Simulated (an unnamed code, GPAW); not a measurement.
## A script for HfSeS (GLLB-SC)

These are simulated results from GPAW 26.7.0, not measurements. The cell was built from a prototype and was relaxed with r2SCAN in plane waves (unnamed code). It may be hypothetical. It is a single sheet, repeated along a and b, with vacuum along c. All runs are without spin polarisation.

In-plane lattice: a = 3.605 Å, b = 3.605 Å, γ = 120.0°; thickness between the outer nuclei 3.21 Å. Around Hf lie 3 S at 2.56 Å and 3 Se at 2.70 Å; around S lie 3 Hf at 2.56 Å; around Se lie 3 Hf at 2.70 Å.

GLLB-SC is a model potential. Its fundamental gap is the Kohn-Sham gap plus a derivative discontinuity, which the script evaluates at the band edges among the listed k points. Its total energy isn't variational and serves nothing here.

The script, run.py:

```python
import json
from ase import Atoms
from gpaw import GPAW, PW, FermiDirac

atoms = Atoms(['Hf', 'S', 'Se'],
              cell=[[3.60461764, 0.0, 0.0], [-1.80230882, 3.12169044, 0.0], [0.0, 0.0, 31.12698764]],
              scaled_positions=[[0.333333333, 0.666666667, 0.291482159], [0.666666667, 0.333333333, 0.339589302], [0.666666667, 0.333333333, 0.236343026]],
              pbc=True)
calc = GPAW(mode=PW(400), xc='GLLBSC', kpts={'size': (6, 6, 1), 'gamma': True},
            occupations=FermiDirac(0.02), maxiter=100, legacy_gpaw=True, txt='gpaw.txt')
atoms.calc = calc
res = {'energy': atoms.get_potential_energy(force_consistent=True)}
res['electrons'] = calc.get_number_of_electrons()
res['k'] = calc.get_ibz_k_points().tolist()
res['levels'] = [calc.get_eigenvalues(kpt=i).tolist() for i in range(len(res['k']))]
points = [[0.0, 0.0, 0.0], [0.5, 0.0, 0.0], [0.333333, 0.333333, 0.0], [-0.114583, 0.229167, 0.0], [0.0, 0.411458, 0.0], [0.4, 0.0, 0.0]]
bands = calc.fixed_density(kpts=points, symmetry='off', nbands=round(res['electrons']) // 2 + 6, convergence={'bands': -2}, txt='bands.txt')
res['points'] = [bands.get_eigenvalues(kpt=i).tolist() for i in range(len(points))]
homo, lumo = bands.get_homo_lumo()
potential = calc.hamiltonian.xc.response.calculate_discontinuity_potential(homo, lumo)
res['discontinuity'] = bands.hamiltonian.xc.response.calculate_discontinuity(potential)
json.dump(res, open('results.json', 'w'))
print('free energy (eV):', round(res['energy'], 5))
```

Command: `python run.py`.

The log gpaw.txt, trimmed of paths, versions and times, then the last line on the terminal. An iter line gives the energy in eV and the logarithms of the changes of orbitals (plane waves alone) and density (c: converged):

```
___ ___ ___ _ _ _
 |   |   |_  | | | |

 | | | | | . | | | |

 |__ |  _|___|_____|  26.7.0
 |___|_|

Input parameters:
  kpts: {gamma: True,
         size: (6, 6, 1)}
  maxiter: 100
  mode: {ecut: 400.0,
         name: pw}
  occupations: {fixmagmom: False,
                name: fermi-dirac,
                width: 0.02}
  xc: GLLBSC

System changes: positions, numbers, cell, pbc, initial_charges, initial_magmoms

Initialize ...

species:
  Hf:
    name:    Hafnium
    Z:       72.0
    valence: 12
    core:    60
    charge:  0.0  # [|e|]
    compensation charges:
      type: gauss
      rc: 0.41  # [Å]
      lmax: 2
    cutoffs:
      filter: 2.36  # [Å]
      core: 3.84  # [Å]
    projectors
    | kind |    occ | energy [eV] | rcut [Å] |

    |------|--------|-------------|----------|

    |   5s |  2.000 |     -67.812 |    1.397 |

    |   6s |  2.000 |      -5.662 |    1.397 |

    |   5p |  6.000 |     -36.164 |    1.307 |

    |   6p |  0.000 |      -1.638 |    1.307 |

    |   5d |  2.000 |      -2.986 |    1.334 |

    |    d |        |      24.226 |    1.334 |

    Using partial waves for Hf as LCAO basis

  S:
    name:    Sulfur
    Z:       16.0
    valence: 6
    core:    10
    charge:  0.0  # [|e|]
    compensation charges:
      type: gauss
      rc: 0.24  # [Å]
      lmax: 2
    cutoffs:
      filter: 1.77  # [Å]
      core: 1.66  # [Å]
    projectors
    | kind |    occ | energy [eV] | rcut [Å] |

    |------|--------|-------------|----------|

    |   3s |  2.000 |     -20.260 |    0.974 |

    |   3p |  4.000 |     -10.120 |    0.979 |

    |    s |        |       6.952 |    0.974 |

    |    p |        |      17.091 |    0.979 |

    |    d |        |       0.000 |    0.900 |

    Using partial waves for S as LCAO basis

  Se:
    name:    Selenium
    Z:       34.0
    valence: 6
    core:    28
    charge:  0.0  # [|e|]
    compensation charges:
      type: gauss
      rc: 0.27  # [Å]
      lmax: 2
    cutoffs:
      filter: 1.77  # [Å]
      core: 2.61  # [Å]
    projectors
    | kind |    occ | energy [eV] | rcut [Å] |

    |------|--------|-------------|----------|

    |   4s |  2.000 |     -19.929 |    0.847 |

    |   4p |  4.000 |      -9.440 |    1.005 |

    |    s |        |       7.282 |    0.847 |

    |    p |        |      17.771 |    1.005 |

    |    d |        |       0.000 |    0.847 |

    Using partial waves for Se as LCAO basis

Reference energy: -486661.247653  # eV

Spin-paired calculation

Convergence criteria:
 Maximum [total energy] change in last 3 cyles: 0.0005 eV / valence electron
 Maximum integral of absolute [dens]ity change: 0.0001 electrons / valence electron
 Maximum integral of absolute [eigenst]ate change: 4e-08 eV^2 / valence electron
 Maximum number of scf [iter]ations: 100
 (Square brackets indicate name in SCF output, whereas a 'c' in
 the SCF output indicates the quantity has converged.)

Symmetries present (total): 2

  ( 1  0  0)  (-1  0  0)
  ( 0  1  0)  ( 1  1  0)
  ( 0  0  1)  ( 0  0  1)

36 k-points: 6 x 6 x 1 Monkhorst-Pack grid + [1/12,1/12,0.000000]
13 k-points in the irreducible part of the Brillouin zone
       k-points in crystal coordinates                weights
   0:     0.00000000    0.00000000    0.00000000          1/36
   1:     0.00000000    0.16666667    0.00000000          2/36
   2:     0.00000000    0.33333333    0.00000000          2/36
   3:     0.00000000    0.50000000    0.00000000          1/36
   4:     0.16666667    0.00000000    0.00000000          4/36
   5:     0.16666667    0.16666667    0.00000000          4/36
   6:     0.16666667    0.50000000    0.00000000          4/36
   7:     0.33333333   -0.16666667    0.00000000          2/36
   8:     0.33333333    0.00000000    0.00000000          4/36
   9:     0.33333333    0.33333333    0.00000000          2/36
          ...
  12:     0.50000000    0.50000000    0.00000000          2/36

Wave functions: Plane wave expansion
  Cutoff energy: 400.000 eV
  Number of coefficients (min, max): 6326, 6384
  Pulay-stress correction: 0.000000 eV/Ang^3 (de/decut=0.000000)
  Using FFTW library
  ScaLapack parameters: grid=1x1, blocksize=None
  Wavefunction extrapolation:
    Improved wavefunction reuse through dual PAW basis

Occupation numbers: Fermi-Dirac:
  width: 0.0200  # eV

Eigensolver
   Davidson(niter=2)

Densities:
  Coarse grid: 18*18*144 grid
  Fine grid: 36*36*288 grid
  Total Charge: 0.000000

Density mixing:
  Method: separate
  Backend: msr1
  Linear mixing parameter: 0.05
  old densities: 10
  Width of damping distribution: 1.1
  Damping of long wavelength oscillations: 20

Hamiltonian:
  XC and Coulomb potentials evaluated on a 36*36*288 grid
  Using the GLLBSC Exchange-Correlation functional
  External potential:
    NoExternalPotential

XC parameters: GLLBSC functional being used consists of
  -----------------------------------------------------------------------
  | Weight | Module     | Description                                   |

  -----------------------------------------------------------------------
  |  1.000 | SCREENING  | GGA_X_PBE_SOL with 2 nearest neighbor stencil |

  |  1.000 | RESPONSE   | eps=0.0500 eV                                 |

  |  1.000 | XC         | GGA_C_PBE_SOL with 2 nearest neighbor stencil |

  -----------------------------------------------------------------------

Total number of cores used: 1

Number of atoms: 3
Number of atomic orbitals: 21
Number of bands in calculation: 19
Number of valence electrons: 24
Bands to converge: occupied

... initialized

Initializing position-dependent things.

Density initialized from atomic densities
Creating initial wave functions:
  19 bands from LCAO basis set
Positions:
   0 Hf    -0.000000    2.081127    9.072962    ( 0.0000,  0.0000,  0.0000)
   1 S      1.802309    1.040563   10.570392    ( 0.0000,  0.0000,  0.0000)
   2 Se     1.802309    1.040563    7.356646    ( 0.0000,  0.0000,  0.0000)

Unit cell:
           periodic     x           y           z      points  spacing
  1. axis:    yes    3.604618    0.000000    0.000000    18     0.1734
  2. axis:    yes   -1.802309    3.121690    0.000000    18     0.1734
  3. axis:    yes    0.000000    0.000000   31.126988   144     0.2162

  Lengths:   3.604618   3.604618  31.126988
  Angles:   90.000000  90.000000 120.000000

Effective grid spacing dv^(1/3) = 0.1958

iter:   1   -23.285764
iter:   2   -23.167796   -0.67  -0.95
iter:   3   -28.620378    0.00  -0.94
iter:   4   -22.285366   -0.22  -0.86
iter:   5   -22.416774   -0.49  -0.90
iter:   6   -20.417671   -1.02  -1.01
iter:   7   -20.071357   -1.42  -1.47
iter:   8   -19.703473   -1.65  -1.42
iter:   9   -19.582885   -2.24  -1.45
iter:  10   -19.688021   -2.16  -1.46
iter:  11   -19.714333   -2.74  -2.10
iter:  12   -19.724261   -3.02  -2.28
iter:  13   -19.728100   -3.63  -2.75
iter:  14   -19.719059c  -4.01  -2.78
iter:  15   -19.712377   -4.42  -3.24
iter:  16   -19.715512c  -4.96  -3.26
iter:  17   -19.716026c  -5.33  -3.55
iter:  18   -19.717420c  -5.53  -3.70
iter:  19   -19.717224c  -5.84  -4.48c
iter:  20   -19.716797c  -6.07  -4.40c
iter:  21   -19.717062c  -6.31  -4.37c
iter:  22   -19.717180c  -6.53  -4.65c
iter:  23   -19.717157c  -6.76  -5.12c
iter:  24   -19.717110c  -6.98  -5.14c
iter:  25   -19.717071c  -7.16  -5.19c
iter:  26   -19.717108c  -7.36  -5.04c
iter:  27   -19.717115c  -7.57c -5.59c

Converged after 27 iterations.

Energy contributions relative to reference atoms: (reference = -486661.247653)

Kinetic:        +48.150685
Potential:      -48.265787
External:        +0.000000
XC:             -19.691870
Entropy (-ST):   -0.000000
Local:           +0.089858
SIC:             +0.000000
--------------------------
Free energy:    -19.717115
Extrapolated:   -19.717115

GLLBSC response reference energy: -5.87931 eV (from HOMO)

Showing only first 2 kpts
 Kpt  Band  Eigenvalues  Occupancy
  0    10     -5.87947    2.00000
  0    11     -5.87938    2.00000
  0    12     -2.80269    0.00000
  0    13     -1.49029    0.00000

  1    10     -6.17860    2.00000
  1    11     -6.02704    2.00000
  1    12     -3.44416    0.00000
  1    13     -1.58405    0.00000

Fermi level: -5.32119

Gap: 1.354 eV
Transition (v -> c):
  (s=0, k=0, n=11, [0.00, 0.00, 0.00]) -> (s=0, k=12, n=12, [0.50, 0.50, 0.00])
Direct/indirect transitions are different
Direct gap: 1.690 eV
Transition at: (s=0, k=12, n=11, [0.50, 0.50, 0.00])

free energy (eV): -19.71711
```

The gap in the log is over the mesh alone; results.json adds the listed points. GLLB-SC gives a gap of 1.96 eV (1.354 eV Kohn-Sham over the listed points plus 0.609 eV discontinuity). On the same cell, plane-wave PBE (unnamed code, 12×12×1 k points and the special points) gives a gap of 0.97 eV and r2SCAN a gap of 1.29 eV; on shared hosts these took about 20 and 48 core-seconds on the 3-atom cell. Spin-orbit coupling, left out in all these runs, can cut or reorder the gap by tenths of an eV, up to about 1 eV with Pb or Bi.

Spin-orbit coupling is left out, which matters wherever the heavy atoms make up the band edges.
